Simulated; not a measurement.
All numbers below come from DFT PBE, scalar-relativistic, plane waves, PAW. Settings: cutoff 420 eV, Γ-centred meshes spaced at most about 0.3 Å⁻¹, and about 0.25 Å⁻¹ or finer for metals (2π included), Gaussian smearing. No spin polarisation.

Temperature and zero-point effects are left out.

Two forms of BeZn2Te3 were relaxed alike.

A.

```
Be Zn Te
1.0
     3.96896    0.00000    0.00000
    -1.98448    3.43722    0.00000
     0.00000    0.00000    9.85970
Be Zn Te
1 2 3
Direct
  0.00000 0.00000 0.50000
  0.66667 0.33333 0.82942
  0.33333 0.66667 0.17058
  0.33333 0.66667 0.64869
  0.66667 0.33333 0.35131
  0.00000 0.00000 0.00000
```

B.

```
Be Zn Te
1.0
     4.23626    0.00000    0.00000
    -2.11813    3.66871    0.00000
     0.00000    0.00000   21.00537
Be Zn Te
2 4 6
Direct
  0.33333 0.66667 0.00191
  0.66667 0.33333 0.50191
  0.33333 0.66667 0.33922
  0.33333 0.66667 0.66600
  0.66667 0.33333 0.16600
  0.66667 0.33333 0.83922
  0.33333 0.66667 0.11913
  0.33333 0.66667 0.46627
  0.33333 0.66667 0.79248
  0.66667 0.33333 0.29248
  0.66667 0.33333 0.61913
  0.66667 0.33333 0.96627
```

**Question.** Which is lower in energy, and by how much?

**Answer.** B is lower, by 0.34 eV/atom. A has Be and Zn ordered on rock salt sites, space group P-3m1 (No. 164), 22.4 Å³/atom and no gap on its mesh; B has Be and Zn ordered on wurtzite sites, space group P6_3mc (No. 186), 27.2 Å³/atom and a gap of 1.57 eV. Counting Te atoms around Be and Zn (those within 1.25 times the shortest such distance or 1.15 times the sum of covalent radii), A has Be 6, Zn 6 and B has Be 4, Zn 4. The lower one is the more open, so pressure narrows the difference. Both come from invented guesses. Shaken at random and relaxed again, B came back. The lowest form computed isn't among them: it has Be and Zn ordered on zinc blende sites, space group P3m1 (No. 156), 27.2 Å³/atom and lies 6 meV/atom below the best shown.

These runs have no spin–orbit coupling, which can matter for Te. Kohn–Sham gaps at this level usually fall short of measured ones. The missing spin–orbit coupling can work the other way here. Cells without such a test can be saddle points. Some structure types and database cells were kept out of the candidates from the start, so a known form may be missing.
